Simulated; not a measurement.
## Zn2CdO3: computed properties

All numbers below come from an electronic-structure code, DFT PBE, scalar-relativistic, plane waves, PAW.

Settings: cutoff 420 eV, Γ-centred mesh 12×12×4 on the computed 6-atom cell, Gaussian smearing of 0.01 eV; no spin polarisation.

The structure is relaxed at this level of theory with its symmetry kept, and needn't be the ground state of this composition.

```
Zn Cd O
1.0
     3.35849    0.00000    0.00000
    -1.67924    2.90854    0.00000
     0.00000    0.00000    8.41730
Zn Cd O
2 1 3
Direct
  0.00000 0.00000 0.01213
  0.66667 0.33333 0.32296
  0.33333 0.66667 0.67324
  0.33333 0.66667 0.93722
  0.66667 0.33333 0.55631
  0.00000 0.00000 0.24813
```

```json
{
 "Space group": "P3m1 (No. 156)",
 "Volume per atom": "13.70 Å³",
 "Formation energy from the elements' standard states (uncorrected)": "-1.238 eV/atom",
 "Kohn–Sham band gap": "0.11 eV, direct at Γ",
 "Orbital (Löwdin) character of the top 1 eV of the valence band": "O 2p 79 %, Zn 3d 13 %",
 "Orbital (Löwdin) character of the lowest 1 eV of the conduction band": "O 2p 35 %, Zn 4s 23 %, Cd 5s 22 %, O 2s 13 %",
 "Electron masses at the edge by direction of the standard setting (m_e; one valley, along these axes only; no spin-orbit coupling)": "x: 0.043; y: 0.043; z: 0.058",
 "Hole masses at the edge by direction of the standard setting (m_e; one valley, along these axes only; no spin-orbit coupling)": "x: 2.5, 0.046; y: 2.2, 0.046; z: 2.8, 2.8",
 "Bader charge by site (e)": "Zn (1 in the cell) 1.19, Zn (1 in the cell) 1.22, Cd (1 in the cell) 1.10, O (1 in the cell) -1.18, O (1 in the cell) -1.15, O (1 in the cell) -1.20"
}
```

Another cell of Zn2CdO3 relaxed alike, in I-4m2, lies 21 meV/atom lower, so this cell isn't the stable form at this level.

The cell was found from a structure generator's guess, not taken from experiment. Kohn–Sham gaps at this level usually fall short of measured ones. Löwdin shares on free-atom orbitals overweight diffuse shells in the empty bands.

Wall-clock times with 6 atoms in the input, where recorded: PBE single point, 2 min; PBE cell relaxation (2 runs), 71 s to 5.5 min each. They ran on one thread of Arm Neoverse V2. Launch command: `dft run input.yaml --threads 1 --pin off --max-ram 2560MiB --backend cpu --events-out ev --progress --plain --runs-dir out`. The times give a sense of scale, and aren't a controlled comparison. The hosts were shared with other jobs. The program was a development build.
